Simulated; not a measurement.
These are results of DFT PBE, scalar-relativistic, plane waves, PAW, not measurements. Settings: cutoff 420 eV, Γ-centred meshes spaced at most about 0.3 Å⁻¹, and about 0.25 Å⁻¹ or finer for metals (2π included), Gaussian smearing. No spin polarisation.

Temperature and zero-point effects are left out.

Problem. Which of these relaxed structures of AlInSbN2 is the lowest in energy?
A.

```cif
data_structure
_symmetry_space_group_name_H-M 'P4/mmm'
_symmetry_Int_Tables_number 123
_cell_length_a 4.7416
_cell_length_b 4.7416
_cell_length_c 5.7729
_cell_angle_alpha 90.000
_cell_angle_beta 90.000
_cell_angle_gamma 90.000
_cell_volume 129.79
loop_
_atom_site_label
_atom_site_type_symbol
_atom_site_symmetry_multiplicity
_atom_site_Wyckoff_symbol
_atom_site_fract_x
_atom_site_fract_y
_atom_site_fract_z
_atom_site_occupancy
Al1 Al 1 a 0.00000 0.00000 0.00000 1
In1 In 1 b 0.00000 0.00000 0.50000 1
Sb1 Sb 1 d 0.50000 0.50000 0.50000 1
N1 N 2 h 0.50000 0.50000 0.09956 1
```

B.

```cif
data_structure
_symmetry_space_group_name_H-M 'Cmcm'
_symmetry_Int_Tables_number 63
_cell_length_a 5.6956
_cell_length_b 11.6189
_cell_length_c 5.6287
_cell_angle_alpha 90.000
_cell_angle_beta 90.000
_cell_angle_gamma 90.000
_cell_volume 372.49
loop_
_atom_site_label
_atom_site_type_symbol
_atom_site_symmetry_multiplicity
_atom_site_Wyckoff_symbol
_atom_site_fract_x
_atom_site_fract_y
_atom_site_fract_z
_atom_site_occupancy
Al1 Al 4 c 0.50000 0.26376 0.25000 1
In1 In 4 c 0.00000 0.41318 0.25000 1
Sb1 Sb 4 c 0.00000 0.07771 0.25000 1
N1 N 8 e 0.76075 0.00000 0.00000 1
```

C.

```cif
data_structure
_symmetry_space_group_name_H-M 'Pmm2'
_symmetry_Int_Tables_number 25
_cell_length_a 3.2565
_cell_length_b 4.4457
_cell_length_c 6.8372
_cell_angle_alpha 90.000
_cell_angle_beta 90.000
_cell_angle_gamma 90.000
_cell_volume 98.99
loop_
_atom_site_label
_atom_site_type_symbol
_atom_site_symmetry_multiplicity
_atom_site_Wyckoff_symbol
_atom_site_fract_x
_atom_site_fract_y
_atom_site_fract_z
_atom_site_occupancy
Al1 Al 1 b 0.00000 0.50000 0.87298 1
In1 In 1 d 0.50000 0.50000 0.44295 1
Sb1 Sb 1 a 0.00000 0.00000 0.11377 1
N1 N 1 c 0.50000 0.00000 0.31525 1
N2 N 1 d 0.50000 0.50000 0.75505 1
```

Solution. C. The next of these, A, lies 0.56 eV/atom higher. Forms: C Pmm2; A P4/mmm; B Cmcm. A holds N–N pairs (shortest 1.15 Å) (bonds between like non-metal atoms; other contacts aren't counted). All come from invented guesses. The lowest form computed isn't among them: it has space group P3m1 (No. 156), 16.7 Å³/atom and lies 0.32 eV/atom below the best shown. Even the lowest of the cells shown lies +0.16 eV/atom against the elements.

The k mesh leaves some 4 meV/atom of noise in the energy of each metallic cell. These runs have no spin–orbit coupling, which can matter for Sb. In Pmm2, P4/mmm an odd number of electrons in the primitive cell allows no gap without spin; a larger cell or a magnetic state could open one. Cells relaxed within their symmetry can be saddle points. Some candidate types were left out of the draw beforehand, so a known form may be missing.
